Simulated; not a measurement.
# LaSi2 (112): surface energy and levels

This session takes LaSi2 and sets out to cut the (112) surface, relax it and get its surface energy and levels.

Method: DFT PBE, scalar-relativistic, plane waves, PAW.

1 further run of the same task is left out (set aside as unsound or not needed).

## 1. The starting structure

Symmetry: I4_1/amd, No. 141, tetragonal system. The conventional cell has a = 4.331 Å, b = 4.331 Å, c = 13.911 Å, α = 90.00°, β = 90.00°, γ = 90.00°. Around La (site symmetry -4m2) lie 12 Si at 3.16 to 3.28 Å. Around Si (site symmetry 2mm) lie 3 Si at 2.36 to 2.44 Å and 6 La at 3.16 to 3.28 Å.

As a file:

```xyz
6
Lattice="-2.1656 2.1656 6.9554 2.1656 -2.1656 6.9554 2.1656 2.1656 -6.9554" Properties=species:S:1:pos:R:3 pbc="T T T"
La    0.0000    0.0000    0.0000
La    0.0000    2.1656    3.4777
Si    0.0000    0.0000    5.7757
Si    2.1656    0.0000    2.2980
Si    2.1656    0.0000    4.6574
Si    0.0000    0.0000    8.1350
```

It is the result of an earlier relaxation at this level (volume 21.75 Å³/atom; gap on the mesh: none (metal)).

## 2. Bulk reference on the slab's mesh

The input, input.yaml:

```yaml
crystal:
  lattice:
    - [6.1252768489, 0.0, 0.0]
    - [0.0, 7.5997833931, 0.0]
    - [3.0626384244, 1.2342133497, 2.8029398007]
  atoms:
    - { symbol: La, position: [0.0, 0.0, 0.0] }
    - { symbol: La, position: [0.25, 0.5, 0.0] }
    - { symbol: Si, position: [0.5848037501, 0.1696075001, 0.8303924999] }
    - { symbol: Si, position: [0.8348037501, 0.6696075001, 0.8303924999] }
    - { symbol: Si, position: [0.6651962499, 0.3303924999, 0.1696075001] }
    - { symbol: Si, position: [0.4151962499, 0.8303924999, 0.1696075001] }
basis:
  ecutwfc: 420
kpoints:
  mp_grid: { grid: [6, 5, 12] }
hamiltonian:
  xc: pbe
scf:
  occupations: { method: gaussian, width: 0.1 }
output:
  forces: true
  stress: true
  eigenvalues: true
```

Launch:

```console
$ dft run input.yaml --threads 4 --pin off --max-ram 10240MiB --backend cpu --events-out ev --progress --plain --runs-dir out
```

The program printed, shortened:

```text
Warning: crystal.symmetry: narrowed to the stabiliser of the k-point mesh — unitary ops 16 → 4; excluded 12 operations that carry a point of the 6×5×12 mesh (shift [0, 0, 0]) off the mesh (the run samples exactly the mesh kpoints.mp_grid names, as under crystal.symmetry.detect: false, and [...]
Warning: RAYON_NUM_THREADS=4 ignored (pool sized by the plan → 4); use --threads N
[...]
Pseudopotentials: kind: paw
Pseudopotential: La, paw, valence charge 11, recommended cutoff 420 eV (normal), La.paw
Pseudopotential: Si, paw, valence charge 4, recommended cutoff 420 eV (normal), Si.paw
Functional definition: PBE
[...]
Crystal: 6 atoms, lattice volume = 130.479 Å³
Basis set: ecut = 420 eV, 2535 PW (Γ), exchange–correlation on 90×108×60 points (8 copies of the dense FFT grid, shifted against one another)
Bands: 25, of which v1, the nominal top of the filled ones, is band 19 counted from 1 (18 counted from 0)
Symmetry: 4 space group operations
k-points: 109 of 360
[...]
SCF iter   1: F=—  HF=-15047.418892 eV  |F-HF|=—  |Δ(HF+E_count)|=         —  Δρ=1.73e-3  dr2=2.51e-3  ethr=1.77e-3  ⟨swp⟩=6.6  Hψ=14734  notcnv=0
[...]
SCF iter   6: F=-15047.417858 eV  HF=-15047.417858 eV  |F-HF|=7.97e-10  |Δ(HF+E_count)|=   6.94e-8  Δρ=2.18e-6  dr2=6.73e-9  ethr=2.63e-10  ⟨swp⟩=11.0  Hψ=13025  notcnv=0
[...]
SCF converged after 6 iterations
Free energy (F): -15047.417858 eV
[...]
E sigma→0 (E₀):  -15047.409260 eV
Entropy (-TS):   -0.017194 eV (-2.866 meV/atom)
Fermi energy:    10.891853 eV
[...]
--- Forces (eV/Å), atoms counted from 1 ---
  atom   1  La     0.01038189     0.00000000     0.00000000
  atom   2  La    -0.01038189     0.00000000    -0.00000000
  atom   3  Si     0.00466419    -0.01325351     0.00240704
  atom   4  Si    -0.00466419    -0.01325351     0.00240704
  atom   5  Si    -0.00466419     0.01325351    -0.00240704
  atom   6  Si     0.00466419     0.01325351    -0.00240704
[...]
--- Stress (GPa, compression-positive) ---
        0.120277       0.000000       0.000000
        0.000000       0.161756      -0.083651
        0.000000      -0.083651       0.041203
  P = ⅓ Tr σ = 0.1077 GPa (1.077 kbar)
--- Band table (eV; the first three rows and the last of 109) ---
  k-point 0: bands = ["-21.6693", "-21.6173", "-5.8710", "-5.3834", "-5.3829", "-5.3626", "-5.3621", "-5.2134", "-0.3926", "2.2497", "2.7215", "7.3206", "7.3206", "8.1085", "8.2477", "8.5769", "8.5769", "9.8843", "10.1539", "10.9268", "11.5657", "12.0371", "12.0373", "12.1724", "12.1724"]
[...]
```

Run time: 6.3 s. Hardware: 4 threads of Arm Neoverse V1, shared host; peak memory 0.65 GiB.

## 3. Variant: ecutwfc 200 eV, eigensolver.kind davidson

input.yaml: that of step 2 with these lines changed.

```diff
@@ -13,3 +13,3 @@
 basis:
-  ecutwfc: 420
+  ecutwfc: "200 eV"
 kpoints:
@@ -20,5 +20,6 @@
   occupations: { method: gaussian, width: 0.1 }
+  eigensolver: { kind: davidson }
 output:
   forces: true
+  eigenvalues: true
   stress: true
-  eigenvalues: true
```

Launch:

```console
$ dft run input.yaml --threads 4 --pin off --max-ram 10240MiB --backend cpu --events-out ev --progress --plain --runs-dir out
```

The program printed, shortened:

```text
Warning: basis.ecutwfc = 200 eV is below the records' recommended 420 eV, and the density's cutoff is lower with it unless basis.ecutrho_ratio is high enough to keep the records' density cutoff: compare with a run at a higher cutoff
Warning: crystal.symmetry: narrowed to the stabiliser of the k-point mesh — unitary ops 16 → 4; excluded 12 operations that carry a point of the 6×5×12 mesh (shift [0, 0, 0]) off the mesh (the run samples exactly the mesh kpoints.mp_grid names, as under crystal.symmetry.detect: false, and [...]
Warning: RAYON_NUM_THREADS=4 ignored (pool sized by the plan → 4); use --threads N
[...]
[... 4 set-up lines as earlier in the session ...]
[...]
Crystal: 6 atoms, lattice volume = 130.479 Å³
Basis set: ecut = 200 eV, 821 PW (Γ), exchange–correlation on 60×72×40 points (8 copies of the dense FFT grid, shifted against one another)
Bands: 25, of which v1, the nominal top of the filled ones, is band 19 counted from 1 (18 counted from 0)
[...]
SCF iter   6: F=-15044.847146 eV  HF=-15044.847146 eV  |F-HF|=2.77e-9  |Δ(HF+E_count)|=   1.72e-6  Δρ=7.26e-6  dr2=7.41e-8  ethr=2.43e-8  ⟨swp⟩=4.8  Hψ=7169  notcnv=0  defer=8
the search or the solves at the SCF's close seem to have found levels that the self-consistency loop had missed (the run counts 4). By its estimate they hold under 1e-12 electrons; where the run keeps them, the occupations were computed again with them
[...]
SCF converged after 6 iterations
Free energy (F): -15044.847146 eV
[...]
E sigma→0 (E₀):  -15044.838500 eV
Entropy (-TS):   -0.017293 eV (-2.882 meV/atom)
Fermi energy:    10.996257 eV
[...]
--- Forces (eV/Å), atoms counted from 1 ---
  atom   1  La     0.00838090     0.00000000     0.00000000
  atom   2  La    -0.00838090    -0.00000000    -0.00000000
  atom   3  Si     0.00354785     0.01834595    -0.01166793
  atom   4  Si    -0.00354785     0.01834595    -0.01166793
  atom   5  Si    -0.00354785    -0.01834595     0.01166793
  atom   6  Si     0.00354785    -0.01834595     0.01166793
[...]
--- Stress (GPa, compression-positive) ---
        1.373095       0.000000       0.000000
        0.000000       1.602029      -0.202046
        0.000000      -0.202046       1.313468
  P = ⅓ Tr σ = 1.4295 GPa (14.295 kbar)
--- Band table (eV; the first three rows and the last of 109) ---
[... band rows left out ...]
[...]
```

Wall time 3.5 s (4 threads of Arm Neoverse V1, shared host); peak memory 0.39 GiB.

```tsv
run	ending	energy change	pressure (GPa)	gap (eV)	force (eV/Å)	cycles	time
step 2	converged	0	0.1	0.00	0.01	6	6.3 s
variant	converged	+428.5 meV/atom	1.4	0.00	0.02	6	3.5 s
```

Changing the cutoff and solver moves the energy by +428.5 meV/atom, and the pressure goes from 0.1 to 1.4 GPa. The lower cutoff gives the higher energy: the smaller basis describes the state less well. The log warns that the cutoff is under what these potentials recommend, so the shift is basis error. Cost: 3.5 s against 6.3 s. The variant is not converged in its settings.

The bulk reference has the slab's in-plane cell, mesh and smearing. Its energy with the smearing taken to zero: -2507.9015 eV/atom.

## 4. The (112) slab

Planes are indexed in the bulk's conventional cell (I4_1/amd (No. 141)), a = 4.331 Å, b = 4.331 Å, c = 13.911 Å, α = 90.00°, β = 90.00°, γ = 90.00°.

The slab is a (112) slab, 9.4 Å thick as cut, with 15 Å of vacuum; its outer planes are Si (top) and Si (bottom).

The slab as cut. Layers, bottom to top:

```tsv
plane	atoms per cell	height over the lowest (Å)
1	Si2	0.00
2	La2	0.48
3	Si2	0.95
4	Si2	2.80
5	La2	3.28
6	Si2	3.75
7	Si2	5.61
8	La2	6.08
9	Si2	6.56
10	Si2	8.41
11	La2	8.88
12	Si2	9.36
```

## 5. The slab as cut, atoms at the bulk's places

The cell repeats along c, and a dipole correction in the vacuum removes the field between the copies.

The input, input.yaml:

```yaml
crystal:
  lattice:
    - [6.1252768489, 0.0, 0.0]
    - [0.0, 7.5997833931, 0.0]
    - [0.0, 0.0, 24.3596186273]
  atoms:
    - { symbol: Si, position: [0.0, 0.3044641738, 0.3078865936] }
    - { symbol: Si, position: [0.25, 0.8044641738, 0.3078865936] }
    - { symbol: La, position: [0.5, 0.162401122, 0.3274024826] }
    - { symbol: La, position: [0.75, 0.662401122, 0.3274024826] }
    - { symbol: Si, position: [0.25, 0.5203380701, 0.3469183715] }
    - { symbol: Si, position: [0.0, 0.0203380701, 0.3469183715] }
    - { symbol: Si, position: [0.5, 0.4668652958, 0.4229516052] }
    - { symbol: Si, position: [0.75, 0.9668652958, 0.4229516052] }
    - { symbol: La, position: [0.0, 0.3248022439, 0.4424674942] }
    - { symbol: La, position: [0.25, 0.8248022439, 0.4424674942] }
    - { symbol: Si, position: [0.75, 0.6827391921, 0.4619833832] }
    - { symbol: Si, position: [0.5, 0.1827391921, 0.4619833832] }
    - { symbol: Si, position: [0.0, 0.6292664177, 0.5380166168] }
    - { symbol: Si, position: [0.25, 0.1292664177, 0.5380166168] }
    - { symbol: La, position: [0.5, 0.4872033659, 0.5575325058] }
    - { symbol: La, position: [0.75, 0.9872033659, 0.5575325058] }
    - { symbol: Si, position: [0.25, 0.8451403141, 0.5770483948] }
    - { symbol: Si, position: [0.0, 0.3451403141, 0.5770483948] }
    - { symbol: Si, position: [0.5, 0.7916675397, 0.6530816285] }
    - { symbol: Si, position: [0.75, 0.2916675397, 0.6530816285] }
    - { symbol: La, position: [0.0, 0.6496044879, 0.6725975174] }
    - { symbol: La, position: [0.25, 0.1496044879, 0.6725975174] }
    - { symbol: Si, position: [0.75, 0.007541436, 0.6921134064] }
    - { symbol: Si, position: [0.5, 0.507541436, 0.6921134064] }
basis:
  ecutwfc: 420
kpoints:
  mp_grid: { grid: [6, 5, 1] }
hamiltonian:
  xc: pbe
scf:
  occupations: { method: gaussian, width: 0.1 }
output:
  forces: true
  eigenvalues: true
efield:
  axis: 3
  dipole_correction: true
  ramp_width: 0.04
```

Launch:

```console
$ dft run input.yaml --threads 4 --pin off --max-ram 10240MiB --backend cpu --events-out ev --progress --plain --runs-dir out
```

The program printed, shortened:

```text
Warning: RAYON_NUM_THREADS=4 ignored (pool sized by the plan → 4); use --threads N
[...]
[... 4 set-up lines as earlier in the session ...]
[...]
Crystal: 24 atoms, lattice volume = 1133.959 Å³
Basis set: ecut = 420 eV, 22145 PW (Γ), exchange–correlation on 90×108×360 points (8 copies of the dense FFT grid, shifted against one another)
Bands: 100, of which v1, the nominal top of the filled ones, is band 76 counted from 1 (75 counted from 0)
Symmetry: 2 space group operations
k-points: 12 of 30 (time reversal used)
[...]
SCF converged after 8 iterations
Free energy (F): -60185.390693 eV
[...]
E sigma→0 (E₀):  -60185.367314 eV
Entropy (-TS):   -0.046758 eV (-1.948 meV/atom)
Fermi energy:    3.157212 eV
Dipole field:    D = -0.000002 V/Å  (p = -0.000011 e·Å, saw-weighted, corrected)
Work function:   Φ+ = 3.5170 eV   Φ− = 3.5170 eV
Levels:          The Fermi level and band energies are counted from a zero that moves with the ramp; work functions are not
[...]
--- Forces (eV/Å), atoms counted from 1 ---
  atom   1  Si    -0.03413815    -0.06480133    -0.05563507
  atom   2  Si     0.03413815    -0.06480133    -0.05563507
  atom   3  La     0.04563011     0.19215263     0.53147731
  atom   4  La    -0.04563011     0.19215263     0.53147731
  atom   5  Si     0.17057993    -0.05692738    -0.34119479
  atom   6  Si    -0.17057993    -0.05692738    -0.34119479
  atom   7  Si    -0.17766081    -0.08530851    -0.23801324
  atom   8  Si     0.17766081    -0.08530851    -0.23801324
[...]
--- Band table (eV; the first three rows and the last of 12) ---
[...]
```

Run time: 57 s. Hardware: 4 threads of Arm Neoverse V1, shared host; peak memory 3 GiB.

Read from this run: work function 3.52 eV.

[end of part 1 of 2]
